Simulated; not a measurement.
MoTe2 as a 2H monolayer at its r2SCAN geometry, run in a PAW code at 2 levels of theory. (Simulation; spin polarisation is off.)

The PBE0 input:
```yaml
crystal:
  lattice:
    - [3.5613615028, 0.0, 0.0]
    - [-1.7806807514, 3.0842295335, 0.0]
    - [0.0, 0.0, 31.5341825584]
  atoms:
    - { symbol: Mo, position: [0.3333333333, 0.6666666667, 0.2854045759] }
    - { symbol: Te, position: [0.6666666667, 0.3333333333, 0.3421377286] }
    - { symbol: Te, position: [0.6666666667, 0.3333333333, 0.2286714232] }
  periodic: [true, true, false]
kpoints:
  mp_grid: { grid: [6, 6, 1] }
  band_path:
    path: [[0.0, 0.0, 0.0], [0.5, 0.0, 0.0], [0.3333333333, 0.3333333333, 0.0]]
    npoints: 1
hamiltonian:
  xc: pbe0
scf:
  occupations: { method: fixed }
  n_extra_bands: 4
output:
  forces: true
  stress: true
  eigenvalues: true
```

Main results, then, where recorded, the levels near the gap in eV from the Fermi energy (columns number the bands from 0), one row a point of the path (Γ, M, K):
```
Crystal: 3 atoms, lattice volume = 346.373 Å³
Symmetry: 12 space group operations
Space group: P-6m2 (ITA 187)
```
```
Basis set: ecut = 420 eV, 6699 PW (Γ)
k-points: 7 of 36 (time reversal used)
SCF 1 stopped early in 5 iterations: F = -18916.726133 eV  dr2 = 3.42e-5
SCF 2 stopped early in 7 iterations: F = -18925.449335 eV  dr2 = 3.41e-6
hybrid outer 1: dexx = +1.519e-2 eV, tail = 1.38e-4 eV
SCF 3 converged in 7 iterations: F = -18925.449495 eV  dr2 = 3.37e-10
hybrid outer 2: dexx = +3.289e-6 eV, tail = 3.91e-8 eV, Δε = 1.56e-3 eV, ΔF = 3.03e-3 eV/Å
Free energy (F): -18925.449495 eV
Fermi energy:    -5.569025 eV
--- Forces (eV/Å), atoms counted from 1 ---
  atom   1  Mo      0.00000      0.00000      0.00000
  atom   2  Te      0.00000      0.00000    -0.28042
  atom   3  Te      0.00000      0.00000      0.28042
--- 2D stress c σ (N/m, compression-positive) ---
       -2.144157       0.000000       0.000000
        0.000000      -2.144157       0.000000
        0.000000       0.000000       0.000000
  P = ½ c Tr σ = -2.1442 N/m
```
```tsv
band_20	band_21	band_22	band_23	band_24	band_25
-1.085	-1.085	-0.502	4.319	4.319	4.680
-1.895	-0.888	-0.489	2.511	2.975	4.680
-3.315	-2.034	0.000	2.103	3.147	3.844
```

The PBE0 gap is direct at K: 2.10 eV.

Problem. Another run on the same cell gave
```
Basis set: ecut = 420 eV, 6699 PW (Γ)
k-points: 7 of 36 (time reversal used)
SCF 1 stopped early in 6 iterations: F = -18703.341900 eV  dr2 = 1.69e-5
SCF 2 stopped early in 10 iterations: F = -18739.079398 eV  dr2 = 2.27e-4
hybrid outer 1: dexx = +8.940e-1 eV, tail = 2.90e-2 eV
SCF 3 stopped early in 7 iterations: F = -18739.086035 eV  dr2 = 4.71e-6
hybrid outer 2: dexx = +4.798e-3 eV, tail = 2.66e-4 eV, Δε = 9.98e-2 eV, ΔF = 1.33e-2 eV/Å
SCF 4 converged in 11 iterations: F = -18739.086201 eV  dr2 = 5.12e-11
hybrid outer 3: dexx = +7.408e-5 eV, tail = 2.94e-6 eV, Δε = 1.09e-2 eV, ΔF = 1.26e-3 eV/Å
SCF 5 converged in 8 iterations: F = -18739.086200 eV  dr2 = 1.19e-10
hybrid outer 4: dexx = +5.402e-6 eV, tail = 4.42e-7 eV, Δε = 3.04e-3 eV, ΔF = 7.24e-4 eV/Å
SCF 6 converged in 6 iterations: F = -18739.086200 eV  dr2 = 7.31e-11
hybrid outer 5: dexx = +3.529e-8 eV, tail = 5.25e-9 eV, Δε = 3.03e-4 eV, ΔF = 7.50e-5 eV/Å
Free energy (F): -18739.086200 eV
Fermi energy:    -6.425522 eV
--- Forces (eV/Å), atoms counted from 1 ---
  atom   1  Mo      0.00000      0.00000      0.00000
  atom   2  Te      0.00000      0.00000    -0.46796
  atom   3  Te      0.00000      0.00000      0.46796
--- 2D stress c σ (N/m, compression-positive) ---
        0.955109       0.000000       0.000000
        0.000000       0.955109       0.000000
        0.000000       0.000000       0.000000
  P = ½ c Tr σ = 0.9551 N/m
```
```tsv
band_20	band_21	band_22	band_23	band_24	band_25
-1.767	-1.767	-1.215	6.758	6.774	7.730
-3.131	-1.653	-1.230	6.107	6.587	8.704
-4.800	-3.339	0.000	5.036	6.848	7.870
```
Which level of theory gave it?

Solution. It is Hartree-Fock, judged by the exchange loop and the size of the gap (a near hybrid could fit too), on 6×6×1; the blocks that differ from the first input, but for the band path:
```yaml
hamiltonian:
  xc: hf
```
With Hartree-Fock the gap is 5.04 eV and direct, at K. With the atoms held, the mean in-plane stress is +1.0 N/m (compression positive). The stress of a hybrid is loosely converged here.

Totals of different functionals can't be compared.

Spin-orbit coupling is left out, which matters wherever the heavy atoms make up the band edges.

The meshes of the hybrids are coarse, so their gaps aren't converged to the digits shown.

Time and hardware: 5 timed runs behind this (inputs of 3 atoms) took 8.6 s to 2.6 min of wall time each (median 57 s), on 4 threads of Arm Neoverse V1. Among them: PBE band structure, 8.6 s; PBE relaxation, 14 s; r2SCAN relaxation, 57 s; PBE0 single point, 1.7 min. Launch command: `dft run input.yaml --threads 4 --pin off --max-ram 7372MiB --backend cpu --events-out ev --progress --plain --runs-dir out`. The times give a sense of scale, and aren't a controlled comparison. The hosts were shared, and the program was a development build.
